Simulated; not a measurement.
# Relaxing BaF₂ in the CdI2 type

First guess:

```yaml
crystal:
  lattice:
    - [3.79127, 0.00000, 0.00000]
    - [-1.89564, 3.28334, 0.00000]
    - [0.00000, 0.00000, 6.06603]
  atoms:
    - { symbol: Ba, position: [0.00000, 0.00000, 0.00000] }
    - { symbol: F, position: [0.33333, 0.66667, 0.25000] }
    - { symbol: F, position: [0.66667, 0.33333, 0.75000] }
```

Level of theory: DFT, PBE, PAW with the program's default frozen-core files, scalar-relativistic.

Cell and atoms relax within the symmetry of the start on a 12×12×7 k mesh with 0.08 eV Fermi–Dirac smearing.

The start is built from a prototype, known or not as a phase of this compound; the cutoff is 420 eV.

Spin–orbit coupling is left out, though it moves levels of the heavy atoms by tenths of an eV or more.

Question: What is the pressure of the first guess?

Answer: -0.45 GPa.

Question: What does it relax to?

Answer: a = 4.203 Å, b = 4.203 Å, c = 5.410 Å, α = 90.00°, β = 90.00°, γ = 120.00° (conventional cell), 27.58 Å³ per atom:
```cif
data_structure
_symmetry_space_group_name_H-M 'P-3m1'
_symmetry_Int_Tables_number 164
_cell_length_a 4.2026
_cell_length_b 4.2026
_cell_length_c 5.4100
_cell_angle_alpha 90.000
_cell_angle_beta 90.000
_cell_angle_gamma 120.000
_cell_volume 82.75
loop_
_atom_site_label
_atom_site_type_symbol
_atom_site_symmetry_multiplicity
_atom_site_Wyckoff_symbol
_atom_site_fract_x
_atom_site_fract_y
_atom_site_fract_z
_atom_site_occupancy
Ba1 Ba 1 a 0.00000 0.00000 0.00000 1
F1 F 2 d 0.33333 0.66667 0.18130 1
```

Question: How much energy does the relaxation release?

Answer: 290 meV/atom.

The run behind this (3 atoms in its input) needed 2.1 min (wall time) on one thread (processor not recorded). The program was a development build.
